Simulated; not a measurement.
Computed with DFT PBE, scalar-relativistic, plane waves, PAW. All cells share a 420 eV cutoff and Γ-centred k meshes spaced at most about 0.3 Å⁻¹ (about 0.25 or finer for metals, 2π included). No spin polarisation.

These are static total energies at zero pressure.

Question: Order these relaxed structures of Si₃Sn₄ by energy, lowest first, with the energy over the lowest of them.
A. Space group R32 (No. 155), trigonal, a = 10.139 Å, c = 5.588 Å. Around Si lie 2 Si at 2.42 Å, 2 Sn at 2.86 Å and 2 Sn at 3.17 Å; around Sn on a site of symmetry 2 lie 2 Si at 2.86 Å and 6 Sn at 3.15–3.38 Å; Sn on a site of symmetry 32 has 6 Si at 3.17 Å and 6 Sn at 3.38 Å.
B. Space group P6/mmm (No. 191), hexagonal, a = 5.481 Å, c = 6.086 Å. Si is surrounded by 4 Si at 2.74 Å, 4 Sn at 3.13 Å and 4 Sn at 3.43 Å; Sn on a site of symmetry 6mm is surrounded by 2 Sn at 3.03–3.06 Å, 6 Si at 3.13 Å and 6 Sn at 3.51 Å; Sn on a site of symmetry -6m2 is surrounded by 3 Sn at 3.16 Å, 6 Si at 3.43 Å and 6 Sn at 3.51 Å.
C. Space group R-3m (No. 166), trigonal, a = 4.553 Å, c = 33.288 Å. Si on a site of symmetry 3m has 5 Sn at 2.66–2.79 Å; Si on a site of symmetry -3m is surrounded by 6 Sn at 2.88 Å; Sn on its first site has 4 Si at 2.76–2.88 Å; Sn on its second site has 4 Si at 2.66–2.79 Å.

Answer: A (0 meV/atom), C (13 meV/atom), B (69 meV/atom). Counting Si atoms around Sn (those within 1.25 times the shortest such distance or 1.15 times the sum of covalent radii; the shortest distance is added where it is long for a bond; a slash parts the counts of unlike sites): A has Sn 2/6 from 3.2 Å; C has Sn 4; B has Sn 6 from 3.1 Å/6 from 3.4 Å. All come from invented guesses. The lowest form computed isn't among them: it has space group C2 (No. 5), 25.7 Å³/atom and lies 49 meV/atom below the best shown. Even the lowest of the cells shown lies +0.33 eV/atom against the elements.

The k mesh leaves some 4 meV/atom of noise in the energy of each metallic cell. Cells relaxed within their symmetry can be saddle points. Some candidate types were left out of the draw beforehand, so a known form may be missing.
